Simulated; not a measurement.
# What DFT gives for K4HgP2

```xyz
7
Lattice="5.6154 0.0000 0.0000 -2.8077 4.8631 0.0000 0.0000 -3.2421 9.5112" Properties=species:S:1:pos:R:3 pbc="T T T"
K     0.0000    0.0000    5.9207
K     2.8077    1.6210    3.5905
Hg    0.0000    0.0000    0.0000
P     0.0000    0.0000    2.6622
P     2.8077    1.6210    6.8490
K     0.0000    3.2421    1.9564
K     2.8077   -1.6210    7.5547
```

Single point with PBE, no spin polarisation. Cutoff 420 eV, PAW datasets, 7×7×7 Γ-centred k mesh, methfessel-paxton filling (width 0.2724 eV).

**Electronic structure.** The gap is 0.68 eV, indirect (the least direct gap found is 0.81 eV).
**Charges.** Bader charges in e: K +0.73, Hg -0.23, P -1.34. In the mean K gives up most and P takes most.
**Band edges.** Within 0.7 eV of the edges, the states project mainly on P p (87 %) below the gap and on P p (38 %), K s (33 %) and P s (14 %) above it.
**Formation energy.** -0.33 eV an atom against the elements' usual phases (free molecules for gases, crystals otherwise, with no correction for O₂ or N₂), so it is bound against them; other compounds may still compete. Relaxing would lower it.
**Forces.** The largest is on P4 (and as large on other atoms): 1.17 eV/Å, components (0.00, 0.00, -1.17). It makes 0° with the line to a nearest neighbour, Hg3 at 2.66 Å, pointing towards it.

Origin: a known structure type with other elements, at an estimated volume, so it need not be a known compound. Caveats: no spin-orbit coupling, which can shift this gap by tenths of an eV; wide smearing; the gap is not wide against the smearing.

Timing: the run behind this (7 atoms in its input) took 70 s (wall time) on one thread (processor not recorded). The program was a development build.
